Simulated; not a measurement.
TiS, 2 atoms in the cell. It takes space group P-6m2 (No. 187, hexagonal). The conventional cell has a = 3.609 Å, b = 3.609 Å, c = 3.522 Å, α = 90.00°, β = 90.00°, γ = 120.00°. Ti (site symmetry -6m2) has 6 S at 2.73 Å as nearest neighbours. S (site symmetry -6m2) is surrounded by 6 Ti at 2.73 Å. The cell comes from a database or a generator and needn't be the stable form of this composition.

- Program: an electronic-structure code
- Task: band structure
- Functional: RPBE
- Potentials or basis: built-in PAW
- Cutoff: 420 eV (not typed: the program's choice for these potentials)
- k mesh: 9 × 9 × 8
- Occupations: fermi-dirac, width 0.05 eV
- Spin: no spin polarisation
- Path: [["G", "M", "K", "G", "A", "L", "H", "A"], ["L", "M"], ["K", "H"]]
- Points for each segment of the path: 14

Potentials or basis: built-in PAW.

Command:

```bash
$ dft run input.yaml --threads 2 --pin off --max-ram 5632MiB --backend cpu --events-out ev --progress --plain --runs-dir out
```

Hardware: 2 threads of Intel(R) Xeon(R) Processor @ 2.70GHz, on a shared host.

**Question.** Estimate the wall time of this run.

**Answer.** Wall time 4.2 s on 2 threads of Intel(R) Xeon(R) Processor @ 2.70GHz (shared host), peak memory 0.37 GiB. Counts: scf iterations 7, plane waves 767, k points 60, bands 15.
